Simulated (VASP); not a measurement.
Runs of VASP 6.6.1 on CuF2. It takes space group C2/m (No. 12, monoclinic). Conventional cell: a = 5.188 Å, b = 3.180 Å, c = 3.658 Å, α = 90.00°, β = 90.04°, γ = 90.00°. Cu (site symmetry 2/m) is surrounded by 6 F at 1.93 to 2.14 Å. Around F (site symmetry m) lie 3 Cu at 1.93 to 2.14 Å. The cell comes from a database or a generator and needn't be the stable form of this composition.

```csv
level,potentials or basis,spin,U,gap on the mesh (eV),pressure (GPa),moment (μB),largest force (eV/Å)
PBEsol+U,"VASP PAW PBE potentials, release 64 (Cu, F)","collinear, random start",Cu d U = 8 eV,3.03,-1.8,1.00,2.11
PBEsol+U,"VASP PAW PBE potentials, release 64 (Cu, F)","non-collinear, random start",Cu d U = 8 eV,3.03,-1.8,1.00,2.11
LDA+U,"VASP PAW LDA potentials, release 64 (Cu, F)",off,Cu d U = 3 eV,none,(a),-,1.85
PBEsol+U,"VASP PAW PBE potentials, release 64 (Cu, F)","collinear, random start",Cu d U = 2 eV,(c),1.5,1.00,1.78
LDA+U,"VASP PAW LDA potentials, release 64 (Cu, F)",off,Cu d U = 7 eV,none,-8.4,-,1.96
LDA+U,"VASP PAW LDA potentials, release 64 (Cu, F)","collinear, random start",Cu d U = 7 eV,(b),-8.5,1.00,2.19
PBEsol+U,"VASP PAW PBE potentials, release 64 (Cu, F)","non-collinear, random start, SOC",Cu d U = 2 eV,-,1.4,1.00,1.78
PBEsol+U,"VASP PAW PBE potentials, release 64 (Cu, F)",off,Cu d U = 8 eV,none,-2.0,-,1.85
```

Alike in all rows: task single point; cell as given; k mesh 7 × 7 × 5; cutoff (eV) 520; smearing gaussian 0.05 eV.

Question: Estimate the missing entries.

Answer: (a) -6.1; (b) 2.19; (c) 0.29.

Caveats: the PAW data sets were made with another functional, which shifts forces and pressure a little (some runs); a cell with one magnetic atom can't hold antiferromagnetic order, which such compounds often take (some runs); an odd mesh through Γ misses points on the zone boundary, where band edges often lie (some runs); an odd number of electrons without spin polarisation forces a metal (some runs); a magnetic or distorted state may lie lower (some runs); U without spin polarisation on a metal has little footing (some runs); forces of over 1 eV/Å show positions far from the minimum, so gaps and moduli don't describe the material at rest (some runs).

A gap of «none» marks a metal or a gap under the smearing width.

Not every run made on this cell is shown here.

Wall times with 3 atoms in the input: PBEsol+U single point (4 runs), 14 s to 20 min each; LDA+U single point (3 runs), 10 s to 2.4 min each; PBEsol+U single point with spin-orbit coupling, 6.1 min. They ran on one MPI rank of Intel Xeon 6975P-C (Granite Rapids) or Intel Xeon Platinum 8175M (Skylake/Cascade Lake). Launch command of the longest: `mpirun -np 1 vasp_ncl > vasp.out`. Each time covers all that its run computed. The hosts were shared, so the times are rough.
